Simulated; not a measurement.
Ribbons are cut from the relaxed BP monolayer (P-6m2, bond 1.85 Å, gap on the mesh 0.86 eV); N counts dimer lines (armchair) or zigzag chains, and the edge energy is per length, the mean of both edges over the sheet. Caps count from half an H2 molecule.

All numbers below come from DFT PBEsol, scalar-relativistic, plane waves, PAW.

Cutoff 420 eV, Gaussian smearing of 0.05 eV, energies at zero smearing, symmetry of each start kept, no spin polarisation.

```
                      start atoms k mesh edge energy (eV/Å) period (Å) gap on the mesh (eV)
armchair, N = 7 with H caps     18   1×1×6               0.075       5.557                  1.33
armchair, N = 4 with H caps     12   1×1×6               0.075       5.569                  1.70
armchair, N = 8 with H caps     20   1×1×6               0.076       5.556                  0.96
```

Cost: 3 runs of about 6.5 core-minutes in all, on Arm Neoverse V1 (shared hosts).